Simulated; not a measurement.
All numbers below come from DFT PBE, scalar-relativistic, plane waves, PAW. Cutoff 420 eV, Γ-centred meshes of about 0.25 Å⁻¹ or finer for metals and 0.3 Å⁻¹ for insulators (2π included), Gaussian smearing. No spin polarisation.

All energies are static (0 K, no zero-point motion).

Two relaxed structures of Sn2C:

1.

Space group P3m1 (No. 156). a = 3.561 Å, b = 3.561 Å, c = 5.964 Å, α = 90.00°, β = 90.00°, γ = 120.00°
```
atom  site  symmetry       x       y       z
  Sn    1a       3m. 0.0000  0.0000  0.2465
  Sn    1c       3m. 0.6667  0.3333  0.7503
   C    1a       3m. 0.0000  0.0000  0.6214
```

2.

Space group P6_3mc (No. 186). a = 3.564 Å, b = 3.564 Å, c = 11.856 Å, α = 90.00°, β = 90.00°, γ = 120.00°
| atom | site | symmetry | x | y | z |
| --- | --- | --- | --- | --- | --- |
| Sn | 2a | 3m. | 0.0000 | 0.0000 | 0.1207 |
| Sn | 2b | 3m. | 0.3333 | 0.6667 | 0.3671 |
| C | 2a | 3m. | 0.0000 | 0.0000 | 0.9317 |

Task: Which would you expect to be lower, and how large is the difference?

Result: Cell 2 is lower, by 19 meV/atom. Cell 1 has space group P3m1 (No. 156), 21.8 Å³/atom and no gap on its mesh; cell 2 has space group P6_3mc (No. 186), 21.7 Å³/atom and no gap. Even the lower one lies +0.75 eV/atom against the reference forms of the elements (uncorrected), so neither is stable at this level. In cell 1, Sn on its first site has 1 C at 2.24 Å; Sn on its second site has 3 C at 2.20 Å; around C lie 4 Sn at 2.20–2.24 Å. In cell 2, Sn on its first site is surrounded by 1 C at 2.24 Å; around Sn on its second site lie 3 C at 2.20 Å; C is surrounded by 4 Sn at 2.20–2.24 Å. Both come from trial cells of a structure search, whose lowest cell (P-3m1, 20.9 Å³/atom) lies 159 meV/atom below the lower of the two.

For metals, differences of a few meV/atom aren't resolved. Weakly bound directions are ill-defined at this level, which has no dispersion term (P3m1, P6_3mc), and this can change margins and order among such cells. Cells relaxed within their symmetry can be saddle points. Some candidate types were left out of the draw beforehand, so a known form may be missing.

Timing: 3 of the runs behind this (PBE cell relaxation; inputs of 3 to 6 atoms) needed 99 s to 2.8 min of wall time each, on one thread of Intel Xeon Platinum 8259CL (Skylake/Cascade Lake). Launch command: `dft run input.yaml --threads 1 --pin off --max-ram 2560MiB --backend cpu --events-out ev --progress --plain --runs-dir out`. The hosts were shared, so the times are rough. The program was a development build.
